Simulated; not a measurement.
Rb2PtF6: reading a single point

```
CELL_PARAMETERS angstrom
0.04331 4.28734 4.32170
4.37328 -0.03837 4.40337
4.31981 4.31554 0.01510
ATOMIC_POSITIONS crystal
Pt 0.00072 0.03357 0.99539
Rb 0.24311 0.21208 0.23881
Rb 0.70917 0.80635 0.71187
F 0.72834 0.22426 0.23203
F 0.21202 0.78136 0.26157
F 0.22913 0.76825 0.77019
F 0.73304 0.27189 0.78149
F 0.25324 0.23457 0.77471
F 0.77867 0.76873 0.18012
```

Single point with a composed functional ({exchange: {pbe: {weight: 1.0, kappa: 0.493, mu: 0.2536}}, correlation: {pbe: {weight: 1.0, beta: 0.0498}}}), no spin polarisation. Cutoff 420 eV, PAW datasets, 4×4×4 (shifted by 0, 0.5, 0 steps) k mesh, fermi-dirac filling (width 0.0141 eV).

- Electronic structure: The gap on the k mesh is 1.71 eV; the mesh may miss the band edges, so the true gap of this level can be smaller.
- Charges: Bader charges in e: Rb +0.91, Pt +1.73, F -0.62 to -0.57. In the mean Pt gives up most and F takes most.
- Stress: The pressure is -4.1 GPa (compression positive), so with the atoms held at these fractions the cell would first shrink; the forces are large, so a full relaxation may end otherwise. The principal stresses -6.9, -6.1, 0.7 GPa differ, so its shape would change too.
- Forces: The largest is on Pt1: 6.30 eV/Å, components (-4.74, -0.88, -4.06). It makes 128° with the line to a nearest neighbour, F4 at 1.88 Å.

Origin: a cell with some sites substituted, so it need not be a known compound. Caveats: an odd or shifted mesh can miss the band edges, so this level's true gap may be smaller; no spin-orbit coupling, which can shift this gap by tenths of an eV; atoms or cell far from equilibrium; forces of this functional can be a tenth off on these datasets.

Timing: the run behind this (9 atoms in its input) took 95 s (wall time) on one thread (processor not recorded). The program was a development build.
